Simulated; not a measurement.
Method: DFT PBE, scalar-relativistic, plane waves, PAW. All cells share a 420 eV cutoff and Γ-centred k meshes spaced at most about 0.3 Å⁻¹ (about 0.25 or finer for metals, 2π included). No spin polarisation.

Energies over the elements count from the elements' standard structures at the same level (O₂ as a molecule), with no fitted energy shifts.

These are static total energies at zero pressure. Only the structures computed here compete, so a lower one can exist. Weakly bound directions are ill-defined at this level, which has no dispersion term. These runs have no spin–orbit coupling, which can matter for Te. The reference form of Te is held partly by dispersion forces, which this level lacks.

A search for TeO5 gave 8 distinct relaxed structures. Coordination counts O atoms around Te (those within 1.25 times the shortest such distance or 1.15 times the sum of covalent radii, 1.27 where that leaves under three). Cells relaxed within their symmetry can be saddle points.

**Question.** What is the best candidate for TeO5?

**Answer.** The one with space group P-31m (No. 162), reached from: a cell proposed by chemical analogy. It has a = 5.198 Å, c = 10.207 Å, 19.9 Å³/atom, no gap on the mesh. Te has 6 O at 1.97 Å and 3 Te at 3.00 Å; around O on a site of symmetry 3 lies 1 O at 1.22 Å; around O on a site of symmetry m lie 2 Te at 1.97 Å. Its energy over the elements is −0.41 eV/atom. A negative formation energy is needed for stability but isn't enough: competing phases decide. An observed structure of this formula, if there is one, may be missing.

```yaml
crystal:
  lattice:
    - [5.19786, 0.00000, 0.00000]
    - [-2.59893, 4.50148, 0.00000]
    - [0.00000, 0.00000, 10.20656]
  atoms:
    - { symbol: Te, position: [0.66667, 0.33333, 0.00000] }
    - { symbol: Te, position: [0.33333, 0.66667, 0.00000] }
    - { symbol: O, position: [0.66667, 0.33333, 0.44046] }
    - { symbol: O, position: [0.66667, 0.33333, 0.55954] }
    - { symbol: O, position: [0.33333, 0.66667, 0.55954] }
    - { symbol: O, position: [0.33333, 0.66667, 0.44046] }
    - { symbol: O, position: [0.62140, 0.62140, 0.10873] }
    - { symbol: O, position: [0.00000, 0.62140, 0.89127] }
    - { symbol: O, position: [0.37860, 0.00000, 0.10873] }
    - { symbol: O, position: [0.37860, 0.37860, 0.89127] }
    - { symbol: O, position: [0.00000, 0.37860, 0.10873] }
    - { symbol: O, position: [0.62140, 0.00000, 0.89127] }
```

**Question.** How much higher is the P6/mmm structure with 12.4 Å³/atom and coordination Te 6 (reached from: YbNi5 type (P6/mmm))?

**Answer.** 1.38 eV/atom. It has no gap on its mesh.

**Question.** How much higher is the I4/mmm structure with 14.3 Å³/atom and coordination Te 8 (reached from: random cell)?

**Answer.** 1.26 eV/atom. It has no gap on its mesh. It holds O–O pairs (shortest 1.49 Å, as in peroxide).
